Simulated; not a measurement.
The system is CuO.

```xyz
4
Lattice="3.4221 0.0000 0.0000 0.0000 3.4221 0.0000 0.0000 0.0000 4.2605" Properties=species:S:1:pos:R:3 pbc="T T T"
Cu    0.0000    1.7110    0.0000
Cu    1.7110    0.0000    2.1302
O     0.0000    0.0000    1.0651
O     0.0000    0.0000    3.1953
```

Measurements of this composition are mostly on another form, of space group No. 15.

Base run:

* Program: an electronic-structure code
* Functional: PBE
* Potentials or basis: built-in PAW
* Cutoff: 800 eV
* Density cutoff: 3200 eV
* k mesh: 8 × 8 × 6
* Occupations: fermi-dirac, width 0.05 eV
* Spin: no spin polarisation

Its results: band gap on the k mesh none (metal or under the smearing width); pressure -2.8 GPa.

The run is repeated on the same cell with these changes: functional from PBE to LDA; cutoff from 800 eV to 420 eV (not typed: the program's choice for these potentials). What comes out?

Band gap on the k mesh none (metal or under the smearing width); pressure -14.0 GPa.

LDA binds more tightly than PBE, so the same cell stands under less pressure.

Caveats: the run has no spin polarisation; semilocal functionals often make such compounds metallic where correlation or magnetic order opens a gap, which also shifts bond lengths; the PAW data sets come from PBE, with cores solved anew for the run's functional, which leaves a small shift of forces and pressure (some runs).

Wall times with 4 atoms in the input: PBE single point, 6.4 s; LDA band structure, 7.7 s. They ran on 2 threads of Arm Neoverse V1. Launch command: `dft run input.yaml --threads 2 --pin off --max-ram 5632MiB --backend cpu --events-out ev --progress --plain --runs-dir out`. Each time covers all that its run computed. The hosts were shared, and the program was a development build.
